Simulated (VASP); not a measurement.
# CuO: band structure with PBE

The system is CuO.

```
CELL_PARAMETERS angstrom
2.83633 0.00000 0.00000
-1.41816 2.45633 0.00000
0.00000 0.00000 2.76811
ATOMIC_POSITIONS crystal
Cu 0.00000 0.00000 0.00000
O 0.66667 0.33333 0.50000
```

Measurements of this composition are mostly on another form, of space group No. 15.

```
Program                : VASP 6.6.1
Task                   : band structure
Functional             : PBE
Potentials or basis    : VASP PAW PBE potentials, release 54 (Cu, O)
Cutoff                 : 520 eV
k mesh                 : 11 × 11 × 10
Occupations            : fermi-dirac, width 0.05 eV
Spin                   : no spin polarisation
Further INCAR settings : ALGO = Normal; EDIFF = 1e-06
```

| Property | Result |
| --- | --- |
| Band gap along the path | none (metal or under the smearing width) |

Levels at the corners of the path, in eV from the Fermi level:
```csv
point,band 5,band 6,band 7,band 8,band 9,band 10,band 11,band 12
Γ,-2.59,-1.74,-1.74,-0.13,-0.13,1.11,15.18,16.69
M,-2.84,-1.85,-1.28,-1.21,0.28,5.99,8.83,15.36
M,-2.84,-1.85,-1.28,-1.21,0.28,5.99,8.83,15.36
K,-2.08,-1.91,-1.65,-1.64,0.55,8.86,9.56,10.33
K,-2.08,-1.91,-1.65,-1.64,0.55,8.86,9.56,10.33
Γ,-2.59,-1.74,-1.74,-0.13,-0.13,1.11,15.18,16.69
Γ,-2.59,-1.74,-1.74,-0.13,-0.13,1.11,15.18,16.69
A,-2.20,-2.20,-1.51,-0.18,-0.18,7.16,7.65,21.05
A,-2.20,-2.20,-1.51,-0.18,-0.18,7.16,7.65,21.05
L,-1.88,-1.41,-1.36,-1.17,0.55,5.13,11.47,11.48
L,-1.88,-1.41,-1.36,-1.17,0.55,5.13,11.47,11.48
H,-2.13,-1.62,-1.49,-0.48,0.50,6.19,7.48,12.67
H,-2.13,-1.62,-1.49,-0.48,0.50,6.19,7.48,12.67
A,-2.20,-2.20,-1.51,-0.18,-0.18,7.16,7.65,21.05
L,-1.88,-1.41,-1.36,-1.17,0.55,5.13,11.47,11.48
M,-2.84,-1.85,-1.28,-1.21,0.28,5.99,8.83,15.36
K,-2.08,-1.91,-1.65,-1.64,0.55,8.86,9.56,10.33
H,-2.13,-1.62,-1.49,-0.48,0.50,6.19,7.48,12.67
```

It took 16 s on 1 thread of Intel(R) Xeon(R) 6975P-C (Granite Rapids), with other jobs on the host, peak memory 0.16 GiB.

Caveat: the log is that of the step along the path at fixed density, whose energy, stress, charges and moments have no meaning; an odd number of electrons without spin polarisation forces a metal; a magnetic or distorted state may lie lower; the run has no spin polarisation; semilocal functionals often make such compounds metallic where correlation or magnetic order opens a gap, which also shifts bond lengths.
